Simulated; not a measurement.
This input for ScAs in the rocksalt structure was spoiled on purpose:

```yaml
crystal:
  lattices:
    - [0.0, 2.741832471, 2.741832471]
    - [2.741832471, 0.0, 2.741832471]
    - [2.741832471, 2.741832471, 0.0]
  atoms:
    - { symbol: Sc, position: [0.5, 0.5, 0.5] }
    - { symbol: As, position: [0.0, 0.0, 0.0] }
basis:
  ecutwfc: 420
  ecutrho_ratio: 4
kpoints:
  mp_grid: { grid: [10, 10, 10] }
hamiltonian:
  xc: pbe
scf:
  occupations: { method: gaussian, width: 0.05 }
  max_iter: 50
output:
  forces: true
  stress: true
```

Launched as:
```sh
dft run input.yaml --threads 2 --pin off --max-ram 2662MiB --backend cpu --events-out ev --progress --plain --runs-dir out
```

Problem. What is wrong with it?

Solution. A misspelt key. Against the sound input: crystal.lattice: "lattice" → "lattices" (the cap on iterations is only a precaution).

What the program printed:

```
Error: YAML parse error: error: line 2 column 3: unknown field `lattices`, expected one of checkpoint, saddle_side, structure_sha256, lattice, periodic, space_group, setting, atoms, reduce_to_primitive, conventional_axes, supercell, defects, symmetry, host
```

The input was refused before any iteration. Cost: 0.02 s on 2 threads of Arm Neoverse V1 (shared host), peak memory 0.018 GiB. The run before the change (PBE, 420 eV, 10×10×10 mesh) gave:

| run | P (GPa) | gap on the mesh (eV) | cell moment (μB) | largest force component (eV/Å) |
| --- | --- | --- | --- | --- |
| sound | 0.0 | metal | – | 0.000 |

The start was a prototype's sites filled with these elements; the Crystallography Open Database holds the compound in this structure.
